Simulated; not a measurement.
Computed with DFT PBE, scalar-relativistic, plane waves, PAW. All cells share a 420 eV cutoff and Γ-centred k meshes spaced at most about 0.3 Å⁻¹ (about 0.25 or finer for metals, 2π included). Spin is collinear.

Each guess is relaxed in cell and atoms at zero pressure, on a coarse mesh first where it starts far from rest and then on a converged one. The steps can't lower the symmetry of the start, but it can rise. Energies are static (0 K, no zero-point motion).

Two unrelaxed guesses for EuH₄:

Guess 1. (collinear spin from parallel moments)

```
Eu H
1.0
    -2.78157    2.78157    1.74501
     2.78157   -2.78157    1.74501
     2.78157    2.78157   -1.74501
Eu H
1 4
Direct
  0.00000 0.00000 0.00000
  0.40000 0.20000 0.60000
  0.20000 0.60000 0.80000
  0.60000 0.80000 0.40000
  0.80000 0.40000 0.20000
```

Guess 2. (collinear spin from parallel moments)

```
Eu H
1.0
     3.74759    0.00000    0.00000
    -1.87380    3.24551    0.00000
     0.00000    0.00000    5.02298
Eu H
1 4
Cartesian
  0.0000 0.0000 0.0000
  0.8769 1.6574 2.5115
  0.0000 3.1762 2.5115
  -0.8769 1.6574 2.5115
  1.8738 1.0818 0.0000
```

Question: Where do they end, and which end is lower?

Answer: Guess 1 ends lower, by 0.48 eV/atom. Guess 1: I4/m at 10.8 Å³/atom → I4/mmm at 8.2 Å³/atom; Guess 2: P-6m2 at 12.2 Å³/atom → P-6m2 at 8.8 Å³/atom. Counting H atoms around Eu (those within 1.25 times the shortest such distance or 1.15 times the sum of covalent radii; a plus sign parts nearer from farther groups), the end of guess 1 has Eu 16 and the end of guess 2 has Eu 3+12. End of guess 1. Conventional cell: a = 4.455 Å, c = 4.139 Å. Eu has 8 H at 2.32 Å and 8 H at 2.52 Å; H has 2 H at 1.50 Å, 1 H at 2.12 Å, 2 Eu at 2.32 Å, 1 H at 2.34 Å and 2 Eu at 2.52 Å. End of guess 2. Conventional cell: a = 3.715 Å, c = 3.688 Å. Around Eu lie 3 H at 2.14 Å and 12 H at 2.62 Å; H on a site of symmetry mm2 is surrounded by 4 H at 1.85–1.86 Å, 2 H at 2.13 Å and 4 Eu at 2.62 Å; H on a site of symmetry -6m2 has 6 H at 2.13 Å and 3 Eu at 2.14 Å.

Ends held by symmetry can be saddle points. Neither end is the lowest form computed: that has space group I4/mmm (No. 139) and lies 149 meV/atom below the better end. With hydrogen, zero-point motion can shift such differences by 10 meV/atom or more. The 4f shell of Eu is treated without a Hubbard U, which places its levels poorly. The magnetic state reached may not be the lowest. Some types were kept out of the candidates beforehand, so the set may lack a known form.
